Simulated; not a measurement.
## Na started on a Zn site next to an O vacancy in wurtzite ZnO, 95 atoms, charge 0

Method: DFT, PBEsol, PAW, plane waves.

Command:

```sh
dft run in.yaml --threads 8 --pin off --max-ram 118750MiB --runs-dir r --events-out ev --progress --plain --backend cuda --devices 0, --max-vram 170GiB
```

The input less its lattice and atoms (starting moments on atoms near the defect: 1 μB in all):

```yaml
crystal:
  symmetry: { detect: false }
kpoints:
  mp_grid: { grid: [1, 1, 1], shift: [0.25, 0.25, 0.25] }
hamiltonian:
  xc: pbesol
magnetization:
  spin_polarized: true
scf:
  occupations: { method: fermi_dirac, width: 0.01 }
relax:
  f_tol: 0.03
  max_steps: 80
  escape_saddle: false
  adjacent_minimum: "off"
output:
  forces: true
  eigenvalues: true
  populations: true
```

Start:

```xyz
95
Lattice="9.6898 0.0000 0.0000 0.0000 11.1888 0.0000 0.0000 0.0000 10.4290" Properties=species:S:1:pos:R:3 pbc="T T T"
Zn    1.6392    0.9274    2.6166
Zn    1.6228    0.9283    7.8179
Zn    9.6845    3.7560    2.5725
Zn    0.0410    3.7323    7.8491
Zn    4.8347    0.9397    2.6015
Zn    4.8689    0.9346    7.8220
Zn    3.2202    3.7151    2.5901
Zn    3.2112    3.7502    7.8306
Zn    1.6127    6.5161    2.6153
Zn    1.5845    6.5426    7.8002
Zn    0.0440    9.3388    2.6192
Zn    0.0278    9.3409    7.8227
Zn    8.0963    0.9049    2.5910
Zn    8.0343    0.9446    7.8028
Zn    6.4471    3.7445    2.6075
Zn    6.4337    3.7078    7.7886
Zn    4.8113    6.5320    2.6115
Zn    4.8429    6.5451    7.8414
Zn    3.2652    9.3312    2.5958
Zn    3.2199    9.3209    7.8551
Zn    8.0599    6.5314    2.6005
Zn    8.0851    6.4915    7.8130
Zn    6.4694    9.3036    2.5865
Zn    6.4597    9.3120    7.8250
Zn    9.6607    1.8394    5.2218
Zn    9.6876    1.8650   10.4093
Zn    3.2323    1.8571    5.1867
Zn    3.2675    1.8650    0.0046
Zn    1.6257    4.6800    5.1780
Zn    1.6419    4.6580   10.4198
Zn    9.6815    7.4836    5.2349
Zn    0.0283    7.4648   10.4075
Zn    6.4695    1.8809    5.2133
Zn    6.4658    1.8892   10.4036
Zn    4.8514    4.6530    0.0162
Zn    3.2272    7.4510    5.1952
Zn    3.1826    7.4402   10.4154
Zn    1.5909   10.2562    5.2004
Zn    1.6409   10.2620   10.4160
Zn    8.0392    4.6562    5.1805
Zn    8.0708    4.6601   10.4085
Zn    6.4075    7.4631    5.2290
Zn    6.4839    7.4702   10.3941
Zn    4.8358   10.2439    5.2124
Zn    4.8498   10.2579   10.3991
Zn    8.0684   10.2248    5.1946
Zn    8.0526   10.2539   10.4267
O     9.6539    1.8513    1.9870
O     9.6628    1.8591    7.1702
O     3.2198    1.8612    1.9799
O     3.1843    1.9087    7.1702
O     1.5897    4.6637    1.9523
O     1.5684    4.6776    7.1982
O     9.6828    7.4571    1.9754
O     9.6555    7.4640    7.1762
O     6.4789    1.8422    1.9820
O     6.4616    1.8520    7.1864
O     4.8425    4.6619    1.9944
O     4.8625    4.6841    7.1530
O     3.2236    7.4584    1.9927
O     3.2212    7.4415    7.1677
O     1.5931   10.2369    1.9595
O     1.5779   10.2596    7.1552
O     8.0743    4.6929    1.9645
O     8.0698    4.6564    7.1808
O     6.4619    7.4731    1.9817
O     6.4740    7.4745    7.1579
O     4.8698   10.2419    1.9948
O     4.8585   10.2643    7.1661
O     8.0830   10.2312    1.9568
O     8.0457   10.2606    7.1584
O     1.6139    0.9573    4.5597
O     1.6066    0.9006    9.7673
O     9.6664    3.7215    4.5664
O     0.0322    3.7129    9.8273
O     4.8445    0.9443    4.5931
O     4.8485    0.9407    9.7510
O     3.2330    3.7021    9.7609
O     1.6595    6.5118    4.5849
O     1.6056    6.5769    9.7802
O     9.6649    9.3412    4.6008
O     0.0091    9.3415    9.7992
O     8.0566    0.9361    4.5480
O     8.0589    0.9543    9.7776
O     6.4839    3.7307    4.5422
O     6.4748    3.7135    9.7842
O     4.8423    6.5316    4.5798
O     4.8650    6.5118    9.8059
O     3.2495    9.3249    4.5887
O     3.2396    9.3213    9.8046
O     8.0966    6.5218    4.5846
O     8.0837    6.5519    9.8166
O     6.4988    9.3474    4.5502
O     6.4690    9.2936    9.8275
Na    4.8139    4.6444    5.2085
```

Steps:

```
 step  energy less the first (eV)  largest force component (eV/Å)
start                       0.000                           2.546
    1                      -0.719                           1.561
    2                      -1.245                           0.228
    3                      -1.283                           0.122
    4                      -1.291                           0.038
    5                      -1.293                           0.013
```

End:

```
Zn O Na
1.0
     9.68977    0.00000    0.00000
     0.00000   11.18878    0.00000
     0.00000    0.00000   10.42904
Zn O Na
47 47 1
Direct
  0.16359 0.08226 0.24865
  0.16507 0.08343 0.75051
  0.99688 0.33307 0.24911
  0.99922 0.33307 0.74962
  0.50140 0.08266 0.24987
  0.50115 0.08397 0.74899
  0.33106 0.33224 0.23096
  0.33488 0.33396 0.75497
  0.16757 0.58489 0.24986
  0.16849 0.58435 0.74928
  0.99939 0.83279 0.24857
  0.00036 0.83241 0.74982
  0.83214 0.08256 0.24948
  0.83338 0.08256 0.74933
  0.66875 0.33180 0.24849
  0.66644 0.33403 0.74979
  0.50031 0.58653 0.24882
  0.50086 0.58318 0.74959
  0.33307 0.83342 0.24968
  0.33387 0.83461 0.74917
  0.83278 0.58345 0.24989
  0.83321 0.58360 0.74778
  0.66696 0.83280 0.24943
  0.66643 0.83368 0.74848
  0.99693 0.16695 0.49997
  0.99880 0.16677 0.99937
  0.32919 0.15698 0.50258
  0.33299 0.16391 0.99871
  0.15720 0.41930 0.50294
  0.16400 0.41809 0.99865
  0.00061 0.66573 0.49928
  0.99952 0.66644 0.99974
  0.66988 0.16613 0.49984
  0.66683 0.16589 0.99827
  0.50174 0.41796 0.99741
  0.33607 0.67039 0.49983
  0.33313 0.66774 0.99839
  0.16416 0.91608 0.50020
  0.16616 0.91596 0.99941
  0.83007 0.41618 0.49873
  0.83323 0.41776 0.99825
  0.66578 0.66733 0.49830
  0.66774 0.66758 0.99806
  0.50095 0.91649 0.49833
  0.50021 0.91626 0.99974
  0.83494 0.91501 0.50011
  0.83324 0.91634 0.99905
  0.99875 0.16692 0.18859
  0.99981 0.16688 0.68888
  0.33244 0.16459 0.19029
  0.33239 0.16786 0.68849
  0.16458 0.41738 0.19011
  0.16822 0.41595 0.68879
  0.00037 0.66604 0.18910
  0.00136 0.66612 0.68825
  0.66609 0.16474 0.18685
  0.66755 0.16639 0.68940
  0.49896 0.41654 0.19165
  0.49920 0.41639 0.70534
  0.33170 0.66787 0.18700
  0.33382 0.66824 0.68941
  0.16606 0.91653 0.18858
  0.16627 0.91753 0.68913
  0.83378 0.41795 0.18685
  0.83437 0.41667 0.68846
  0.66851 0.66737 0.18668
  0.66717 0.66756 0.68840
  0.49989 0.91658 0.18913
  0.50003 0.91791 0.68768
  0.83353 0.91628 0.18811
  0.83438 0.91607 0.68920
  0.16373 0.08371 0.43814
  0.16558 0.08303 0.93923
  0.00191 0.33281 0.43819
  0.99980 0.33317 0.93840
  0.49817 0.08638 0.43966
  0.49940 0.08291 0.93808
  0.33160 0.33239 0.94571
  0.16995 0.58149 0.43978
  0.16640 0.58359 0.93834
  0.00079 0.83143 0.43802
  0.99995 0.83282 0.93887
  0.83513 0.08014 0.43835
  0.83363 0.08275 0.93832
  0.68004 0.32480 0.43234
  0.66771 0.33263 0.94110
  0.49936 0.59811 0.43261
  0.50010 0.58496 0.94103
  0.33150 0.83780 0.43869
  0.33312 0.83448 0.93830
  0.83437 0.58341 0.43924
  0.83387 0.58384 0.93714
  0.66790 0.83604 0.43835
  0.66648 0.83428 0.93778
  0.49102 0.41253 0.49444
```

The calculation finished and met its thresholds.

Time: 7.7 s of wall time on one NVIDIA GB200 with 8 processor threads, on a host shared with other runs; peak host memory 2.2 GiB.

Problem. How much energy did the relaxation gain, and which atom moved most?

Solution. 1.29 eV in 5 steps, from a start with small random displacements; atom 59 (O) moved 0.21 Å, the median atom 0.04 Å (drift of the whole cell removed).

The moment started at 1 μB and ended at 1.0 μB; no other spin state is shown. The one k point has no symmetry partners, which can distort the end along one axis.
